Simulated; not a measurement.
Method: DFT PBE, scalar-relativistic, plane waves, PAW. All cells share a 420 eV cutoff and Γ-centred k meshes spaced at most about 0.3 Å⁻¹ (about 0.25 or finer for metals, 2π included). No spin polarisation.

These are static total energies at zero pressure.

Two forms of GaSb2Te2 were relaxed alike.

A.

```
CELL_PARAMETERS angstrom
5.64026 0.00000 0.00000
-2.82013 4.88461 0.00000
0.00000 0.00000 6.15075
ATOMIC_POSITIONS crystal
Ga 0.00000 0.00000 0.50000
Sb 0.33333 0.66667 0.00000
Sb 0.66667 0.33333 0.00000
Te 0.33333 0.66667 0.50000
Te 0.66667 0.33333 0.50000
```

B.

```
CELL_PARAMETERS angstrom
5.62336 0.00000 0.00000
-2.81168 4.86997 0.00000
0.00000 0.00000 6.09339
ATOMIC_POSITIONS crystal
Ga 0.00000 0.00000 0.50000
Sb 0.33333 0.66667 0.50000
Sb 0.66667 0.33333 0.50000
Te 0.33333 0.66667 0.00000
Te 0.66667 0.33333 0.00000
```

Question: Which arrangement of the elements on these sites is preferred, and by what margin?

Answer: B is lower, by 7 meV/atom. The two share one framework of sites and differ in which element sits where. A has space group P6/mmm (No. 191), 33.9 Å³/atom and no gap on its mesh; B has space group P6/mmm (No. 191), 33.4 Å³/atom and no gap. Counting Sb or Te atoms around Ga (for each partner element, those within 1.25 times its shortest distance or 1.15 times the sum of covalent radii, where it is the nearest in units of that sum or under 1.3; the shortest distance is added where it exceeds 1.18 times the sum of covalent radii), A has Ga 6 from 3.3 Å and B has Ga 6 from 3.2 Å. Even the lower one lies +0.22 eV/atom against the reference forms of the elements (uncorrected), so neither is stable at this level. Both come from invented guesses. The lowest form computed isn't among them: it has space group Pn-3m (No. 224), 30.9 Å³/atom and lies 10 meV/atom below the best shown.

For metals, differences of a few meV/atom aren't resolved. Spin–orbit coupling, which can matter for Sb and Te, is left out. In P6/mmm at 33.9 Å³/atom, P6/mmm at 33.4 Å³/atom an odd number of electrons in the primitive cell allows no gap without spin; a larger cell or a magnetic state could open one. Cells relaxed within their symmetry can be saddle points.
